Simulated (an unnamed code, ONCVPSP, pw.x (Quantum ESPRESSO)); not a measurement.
**Equation-of-state test of one ONCV potential (Ti (Z = 22))**

ONCVPSP 4.0.1.1 (patched build) input, shortened (lines: element, Z, core and valence counts, functional; n l f; lmax; l rc ep ncon nbas qcut; lloc lpopt rc5 dvloc0; l nproj debl; icmod fcfact rcfact), PBE, scalar-relativistic:

```
  Ti 22.00    5    2        4      upf
    1    0    2.00
    2    0    2.00
    2    1    6.00
    3    0    2.00
    3    1    6.00
    3    2    2.00
    4    0    2.00
    3
    0    2.60    0.00    4    8    2.50
    1    2.65    0.19    3    6    3.10
    2    2.45    0.00    3    8    5.10
    3    2.70    0.25    4    8    4.30
    4    5    1.70    2.00
    0    2    2.30
    1    2    3.10
    2    3    1.30
    3    2    3.10
    3    3.75    1.45
```

In the p channel the program set the typed energies aside and used 0.050, 3.150 Ha.

Crystal test: bcc Ti in pw.x 7.5, no spin, 14³ k-points, Fermi–Dirac smearing 0.01 Ry, cutoffs 50/200 Ry. The reference is all-electron LAPW (unnamed code) with the same functional, mesh and smearing; V0 and B0 come from Birch–Murnaghan fits to the pressures at five volumes. Errors are pseudo minus all-electron; Δ is the rms difference of the E(V) curves that follow from these fits, minima aligned, over ±6 % about the mean V0. Mesh and smearing are coarse, so the numbers serve the comparison and aren't converged zero-temperature values; the lattice is a test structure that the element need not adopt.

All-electron: a0 = 3.264 Å (V0 = 17.38 Å³/atom), B0 = 104.1 GPa.

Question: How far does the potential miss the all-electron equation of state?

Answer: mean pressure error (GPa): -4.12; a0 (Å): 3.217; a0 error (%): -1.43; B0 error (%): -4.9; Δ (meV/atom): 16.5. This is a poor potential for the solid.

```csv
V (Å³/atom),P all-electron (GPa),P pseudo (GPa)
16.476,6.10,1.03
16.909,3.01,-1.52
17.343,0.23,-3.82
17.777,-2.25,-5.91
18.210,-4.47,-7.79
```

Question: At the middle volume, how do free energy and pressure move when the wave cutoff is lowered (ecutrho kept at four times it)?

Answer:

| cutoff (Ry) | shift of F (meV/atom) | shift of P (GPa) |
| --- | --- | --- |
| 22 | +80.3 | -6.96 |
| 30 | +2.3 | +0.02 |
| 40 | +0.8 | -0.03 |

Input at the middle volume:

```
&control
  calculation='scf', prefix='x', pseudo_dir='./', outdir='./tmp', tstress=.true., disk_io='none'
/
&system
  ibrav=0, nat=1, ntyp=1, ecutwfc=50, ecutrho=200, nbnd=9,
  occupations='smearing', smearing='fd', degauss=0.01
/
&electrons
  conv_thr=1e-09, mixing_beta=0.4, electron_maxstep=70
/
ATOMIC_SPECIES
Ti 1.0 Ti.UPF
CELL_PARAMETERS angstrom
  -1.63062743 1.63062743 1.63062743
  1.63062743 -1.63062743 1.63062743
  1.63062743 1.63062743 -1.63062743
ATOMIC_POSITIONS crystal
Ti 0.0000 0.0000 0.0000
K_POINTS automatic
14 14 14 0 0 0
```

```bash
pw.x < Ti.scf.in > Ti.scf.out
```

Lines of the output:

```
Message from routine setup:
     using ibrav=0 with symmetry is DISCOURAGED, use correct ibrav instead
     lattice parameter (alat)  =       5.3372  a.u.
     unit-cell volume          =     117.0364 (a.u.)^3
     number of electrons       =         4.00
     number of Kohn-Sham states=            9
     kinetic-energy cutoff     =      50.0000  Ry
     charge density cutoff     =     200.0000  Ry
     scf convergence threshold =      1.0E-09
     Exchange-correlation= PBE
     number of k points=   104  Fermi-Dirac smearing, width (Ry)=  0.0100
     iteration #  1     ecut=    50.00 Ry     beta= 0.40
     total energy              =      -8.10590167 Ry
     estimated scf accuracy    <       0.02847005 Ry
     iteration #  2     ecut=    50.00 Ry     beta= 0.40
     total energy              =      -8.10621203 Ry
     estimated scf accuracy    <       0.00311451 Ry
     iteration #  3     ecut=    50.00 Ry     beta= 0.40
     total energy              =      -8.10679260 Ry
     estimated scf accuracy    <       0.00002955 Ry
     iteration #  4     ecut=    50.00 Ry     beta= 0.40
     total energy              =      -8.10680070 Ry
     estimated scf accuracy    <       0.00000444 Ry
     iteration #  5     ecut=    50.00 Ry     beta= 0.40
     total energy              =      -8.10680197 Ry
     estimated scf accuracy    <       0.00000030 Ry
     iteration #  6     ecut=    50.00 Ry     beta= 0.40
     total energy              =      -8.10680202 Ry
     estimated scf accuracy    <       0.00000001 Ry
     iteration #  7     ecut=    50.00 Ry     beta= 0.40
     the Fermi energy is     8.2992 ev
!    total energy              =      -8.10680203 Ry
     estimated scf accuracy    <          2.8E-11 Ry
     smearing contrib. (-TS)   =      -0.01028401 Ry
     The total energy is F=E-TS. E is the sum of the following terms:
     one-electron contribution =       5.26303942 Ry
     hartree contribution      =       0.10982696 Ry
     xc contribution           =      -4.02124492 Ry
     ewald contribution        =      -9.44813947 Ry
     convergence has been achieved in   7 iterations
          total   stress  (Ry/bohr**3)                   (kbar)     P=      -38.23
     Message from routine punch:
     Nothing written, as per user request (disk_io='none')
```

The run at the middle volume (104 k-points, 7 iterations) took about 3.8 s on one core of a shared host (AMD EPYC 9R45 96-Core Processor, 96 threads, 376 GiB, load 12).
